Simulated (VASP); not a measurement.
# VASP 6.6.1 run: HgO

INCAR

```
LCHARG = .FALSE.
EDIFF = 1E-7
NBANDS = 16
GGA = PS
LASPH = .TRUE.
LWAVE = .FALSE.
NELM = 120
LREAL = .FALSE.
ISIF = 2
ISMEAR = -1
NSW = 0
IBRION = -1
ISYM = 1
SIGMA = 0.02
PREC = Accurate
ENCUT = 520
```

KPOINTS

```
KPOINTS created by Atomic Simulation Environment
0
Gamma
10 10 10
0 0 0
```

POSCAR

```
Hg O
 1.0000000000000000
     0.0000000000000000    2.4283474791087816    2.4283474791087816
     2.4283474791087816    0.0000000000000000    2.4283474791087816
     2.4283474791087816    2.4283474791087816    0.0000000000000000
 Hg  O
   1   1
Cartesian
 -0.0000000000000000 -0.0000000000000000  0.0000000000000000
  2.4283474791087816  2.4283474791087816  2.4283474791087816
```

The recommended PBE PAW datasets give the neutral cell 18 valence electrons.

Command

```
mpirun -np 1 vasp_std
```

Q: How does this run end, and what does it give?

A: It converged. Results: gap between bands v and c on the k mesh -1.97 eV (bands overlap: a metal); least direct gap on the k mesh 0.00 eV; pressure -0.7 GPa. Band v is the last that the valence electrons fill when counted band by band, and c is the next.

OSZICAR

```
N       E                     dE             d eps       ncg     rms          rms(c)
DAV:   1     0.114205050156E+03    0.11421E+03   -0.99142E+03  1576   0.112E+03
DAV:   2    -0.443707170310E+01   -0.11864E+03   -0.10758E+03  1696   0.277E+02
DAV:   3    -0.754522341882E+01   -0.31082E+01   -0.30982E+01  1816   0.483E+01
DAV:   4    -0.755277811675E+01   -0.75547E-02   -0.75545E-02  1880   0.232E+00
DAV:   5    -0.755279686556E+01   -0.18749E-04   -0.18749E-04  1872   0.101E-01    0.104E+01
DAV:   6    -0.628739517446E+01    0.12654E+01   -0.36116E+00  2000   0.323E+01    0.975E+00
DAV:   7    -0.619449027005E+01    0.92905E-01   -0.71654E-01  1576   0.835E+00    0.525E+00
DAV:   8    -0.617642891851E+01    0.18061E-01   -0.15588E-01  1552   0.333E+00    0.662E-01
DAV:   9    -0.617039359579E+01    0.60353E-02   -0.10566E-02  1904   0.107E+00    0.180E-01
DAV:  10    -0.617026747074E+01    0.12613E-03   -0.19431E-03  1616   0.368E-01    0.671E-02
DAV:  11    -0.617027472555E+01   -0.72548E-05   -0.13631E-04  1840   0.115E-01    0.544E-02
DAV:  12    -0.617027147211E+01    0.32534E-05   -0.12576E-05  1704   0.498E-02    0.750E-03
DAV:  13    -0.617027140392E+01    0.68193E-07   -0.13139E-06  1848   0.114E-02    0.173E-03
DAV:  14    -0.617027131453E+01    0.89392E-07   -0.12991E-07  1072   0.324E-03
   1 F= -.61702713E+01 E0= -.61696520E+01  d E =-.123860E-02
```

On sound settings PBEsol gives a gap of -1.97 eV on its mesh and a pressure of -0.7 GPa for the intended cell.

The VASP run behind this (2 atoms in its input) took 23 s on one MPI rank of Intel Xeon Platinum 8488C. The host was shared, so the time is rough.
